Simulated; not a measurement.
# Two states of GdBPd3

```yaml
crystal:
  lattice:
    - [4.15841, 0.00000, 0.00000]
    - [0.00000, 4.15841, 0.00000]
    - [0.00000, 0.00000, 4.15841]
  atoms:
    - { symbol: Pd, position: [0.00000, 0.50000, 0.50000] }
    - { symbol: Pd, position: [0.50000, 0.00000, 0.50000] }
    - { symbol: Pd, position: [0.50000, 0.50000, 0.00000] }
    - { symbol: Gd, position: [0.00000, 0.00000, 0.00000] }
    - { symbol: B, position: [0.50000, 0.50000, 0.50000] }
```

Level: PBE; 420 eV; 6×6×6 Γ-centred mesh; methfessel-paxton occupations (width 0.0406 eV); the program, fixed geometry.

State A: no moments (no spin polarisation). State B: Gd4 up (collinear spin).

Problem. Compare the two self-consistent states.

Solution. State B is lower by 1527.7 meV an atom at zero smearing.

```tsv
state	free energy (meV/atom)	largest moment in a small sphere (μB)	net moment (μB/cell)	gap on mesh (eV)	pressure (GPa)	largest force (eV/Å)
A	1527.9	0.00	0.00	metal	22.3	0.00
B	0.0	6.92	7.24	metal	23.4	0.00
```

Origin: a known structure type with other elements, at an estimated volume, so it need not be a known compound. Caveats: atoms or cell far from equilibrium; f shells without a U or exact exchange are poorly placed; open f shell without moments.

Cost: of two timed runs behind this (inputs of 5 atoms), the shorter took 35 s of wall time and the longer 2.2 min, on one thread (processor not recorded). The program was a development build.
